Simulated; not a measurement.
# Structure relaxation of Ta3Sb

Computed with an electronic-structure code, DFT PBE, scalar-relativistic, plane waves, PAW. Cutoff 420 eV, Γ-centred k mesh, Gaussian smearing, no spin polarisation in the final step.

The start puts Ta3Sb on the Cu3Au (L1_2) structure type (Pm-3m, No. 221), with Sb in place of Au, Ta in place of Cu, at a guessed volume.

```
CELL_PARAMETERS angstrom
4.16431 0.00000 0.00000
0.00000 4.16431 0.00000
0.00000 0.00000 4.16431
ATOMIC_POSITIONS crystal
Ta 0.00000 0.50000 0.50000
Ta 0.50000 0.00000 0.50000
Ta 0.50000 0.50000 0.00000
Sb 0.00000 0.00000 0.00000
```

Steps on the 4×4×4 mesh (4 atoms). 5 of 5 steps are shown, and the free energy counts from the last. Trial steps that were taken back and renewals of the plane-wave basis can be among the rows.

```csv
step,ΔF (meV/atom),V (Å³/atom),P (GPa)
1,16.9,18.05,7.81
2,105.0,20.78,-15.12
3,0.9,18.90,-1.25
4,0.3,18.78,-0.08
5,0.0,18.78,-0.06
```

A final relaxation ran on a 12×12×12 mesh. The relaxed crystal, Pm-3m (No. 221):

Space group Pm-3m (No. 221). a = 4.214 Å, b = 4.214 Å, c = 4.214 Å, α = 90.00°, β = 90.00°, γ = 90.00°
```csv
atom,site,symmetry,x,y,z
Ta,3c,4/mm.m,0.0000,0.5000,0.5000
Sb,1a,m-3m,0.0000,0.0000,0.0000
```

```
Volume per atom          : 18.71 Å³
Density                  : 14.74 g/cm³
Energy over the elements : 0.02 eV/atom
Gap on the 12×12×12 mesh : 0 eV (a metal)
```

Energies over the elements count from the elements' standard structures at the same level, with no empirical corrections.

The final run used a 12×12×12 mesh on its 4-atom cell and 0.10 eV smearing. For metals, differences of a few meV/atom aren't resolved. Spin–orbit coupling is left out.

A later test with randomly moved atoms came back to it.

Cost: 6 runs of about 8.1 core-minutes in all, on Arm Neoverse V2 (shared hosts).